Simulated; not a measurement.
All numbers below come from DFT PBE, scalar-relativistic, plane waves, PAW, and for the lanthanide a 4f-in-core norm-conserving potential. Settings: cutoff 630 eV, Γ-centred meshes spaced at most about 0.3 Å⁻¹, and about 0.25 Å⁻¹ or finer for metals (2π included), Gaussian smearing. Spin is collinear in cells that carry moments; the others ran without spin or lost their moments.

Each guess is relaxed in cell and atoms at zero pressure, on a coarse mesh first where it starts far from rest and then on a converged one. The steps can't lower the symmetry of the start, but it can rise. Energies are static (0 K, no zero-point motion).

Two unrelaxed guesses for Dy3TaF2:

Guess 1.

```xyz
6
Lattice="5.6970 0.0000 0.0000 -2.8485 4.9337 0.0000 0.0000 0.0000 4.0310" Properties=species:S:1:pos:R:3 pbc="T T T"
Dy    2.8485    0.0000    2.0155
Dy    1.4242    2.4668    2.0155
Dy   -1.4242    2.4668    2.0155
Ta    0.0000    0.0000    0.0000
F     0.0000    3.2891    0.0000
F     2.8485    1.6446    0.0000
```

Guess 2.

```xyz
6
Lattice="4.0782 0.0000 0.0000 -2.0391 3.5318 0.0000 0.0000 0.0000 8.0220" Properties=species:S:1:pos:R:3 pbc="T T T"
Dy    2.0391    1.1773    4.0110
Dy    0.0000    0.0000    0.0000
Dy    0.0000    0.0000    4.0110
Ta    2.0391    1.1773    0.0000
F     0.0000    2.3546    1.9479
F     0.0000    2.3546    6.0741
```

Question: Which guess leads to the lower structure, and by how much?

Answer: Guess 1 ends lower, by 1.26 eV/atom. Guess 1: P6/mmm at 18.9 Å³/atom → P6/mmm at 19.3 Å³/atom; Guess 2: P-6m2 at 19.3 Å³/atom → P-6m2 at 23.9 Å³/atom. Counting F atoms around Dy and Ta (those within 1.25 times the shortest such distance or 1.15 times the sum of covalent radii, 1.27 where that leaves under three; a plus sign parts nearer from farther groups; the shortest distance is added where it exceeds 1.18 times the sum of covalent radii; a slash parts the counts of unlike sites), the end of guess 1 has Dy 4, Ta 6+12 from 3.9 Å and the end of guess 2 has Dy 6 from 3.3 Å/6 from 3.5 Å, Ta 6 from 3.5 Å. End of guess 1. Conventional cell: a = 6.776 Å, c = 2.916 Å. Dy is surrounded by 4 F at 2.44 Å, 2 Dy at 2.92 Å, 4 Dy at 3.39 Å and 4 Ta at 3.69 Å; around Ta lie 2 Ta at 2.92 Å and 12 Dy at 3.69 Å; around F lie 6 Dy at 2.44 Å and 2 F at 2.92 Å. End of guess 2. Conventional cell: a = 5.260 Å, c = 5.983 Å. Around Dy on its first site lie 2 Dy at 2.99 Å, 3 Ta at 3.04 Å and 6 F at 3.46 Å; Ta is surrounded by 5 Dy at 2.99–3.04 Å and 6 F at 3.46 Å; around F lie 1 F at 2.67 Å, 1 F at 3.31 Å, 9 Dy at 3.32–3.46 Å and 3 Ta at 3.46 Å; 2 more sites not described.

Ends held by symmetry can be saddle points. These runs have no spin–orbit coupling, which can matter for Ta. A magnetic state wasn't ruled out in cells without spin, among them P6/mmm. Another magnetic order may lie lower.

The lanthanide is trivalent by construction, without f bands, f moments or other valences.
